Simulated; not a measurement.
The cell is Mg3CdTe4, ordered on the rocksalt lattice (Cmmm) with 8 atoms a cell; cell and atoms were relaxed with r2SCAN. The symmetry is Cmmm (No. 65, orthorhombic); conventional cell a = 8.468 Å, b = 11.980 Å, c = 4.237 Å, 26.86 Å³ an atom. Around Mg lie 6 Te at 2.96–2.97 Å; around Mg lie 6 Te at 3.00 Å; around Cd lie 6 Te at 3.02–3.03 Å; around Te lie 5 Mg at 2.96–3.00 Å and 1 Cd at 3.03 Å; around Te lie 4 Mg at 2.97–3.00 Å and 2 Cd at 3.02 Å.

```
Mg Cd Te
1.0
     4.23380   -5.99024    0.00000
     4.23380    5.99024    0.00000
     0.00000    0.00000    4.23698
Mg Cd Te
3 1 4
Cartesian
  0.0000 0.0000 0.0000
  2.1169 -2.9951 2.1185
  2.1169 2.9951 2.1185
  4.2338 0.0000 0.0000
  4.2338 -3.0281 0.0000
  2.0856 0.0000 2.1185
  6.3820 0.0000 2.1185
  4.2338 3.0281 0.0000
```

The questions ask for values computed with an electronic-structure code on this geometry. Simulation only: non-magnetic, and no claim that this is the phase found in nature.

Given (4×4×6 mesh): With PBE the bands overlap by 0.21 eV (counted from 1, band 57 peaks at Σ₀–Γ (0.33 of the way from Σ₀) and band 58 bottoms out at E₀–T (0.50 of the way from E₀)): no gap.

Question: How does the gap change from PBE to PBE+SOC (4×4×6)?

Answer: With PBE+SOC the bands overlap by 0.26 eV (counted from 1, band 114 peaks at Γ and band 115 bottoms out at E₀–T (0.50 of the way from E₀)): no gap.

Question: Estimate the gap with r2SCAN on 4×4×6.

Answer: The r2SCAN gap is indirect, 0.03 eV (Σ₀–Γ (0.33 of the way from Σ₀) to T), below the direct gap of 0.22 eV at T. (With 0.02 eV of smearing so small a gap leaves both edges partly filled, and it could close between the points sampled.)

Question: Estimate the gap with HSE06 on 2×2×4.

Answer: The HSE06 gap is indirect, 0.19 eV (Σ₀–Γ (0.33 of the way from Σ₀) to T), below the direct gap of 0.39 eV at T.

Question: What do these levels agree on?

Answer: The levels disagree on the kind of gap: indirect with r2SCAN, HSE06; no gap with PBE, PBE+SOC.

Only the levels marked +SOC include spin-orbit coupling.

Overlapping bands make a metal at that level, for which these meshes are coarse; small forces, stresses and energy differences are uncertain. A small overlap in a semilocal functional can be an artefact that a hybrid or GW lifts.

Where an edge lies off the special points, it is a point of the mesh or the k point where a search put PBE's edge or least direct gap, reused for the other functionals, whose own edges may lie a little apart; PBE's own value is read along its path and can be a few hundredths of an eV high.

The meshes of the hybrids are coarse, so their gaps aren't converged to the digits shown.

Time and hardware: 6 timed runs behind this (inputs of 8 atoms) took 29 s to 3.6 min of wall time each (median 93 s), on 4 threads of Arm Neoverse N1. For example: PBE band structure, 29 s; r2SCAN single point, 33 s; PBE relaxation, 67 s; r2SCAN relaxation, 2 min; HSE06 single point, 3.6 min. Launch command: `dft run input.yaml --threads 4 --pin off --max-ram 5529MiB --backend cpu --events-out ev --progress --plain --runs-dir out`. This isn't a like-for-like benchmark. The hosts were shared, so the times are rough. The program was a development build.
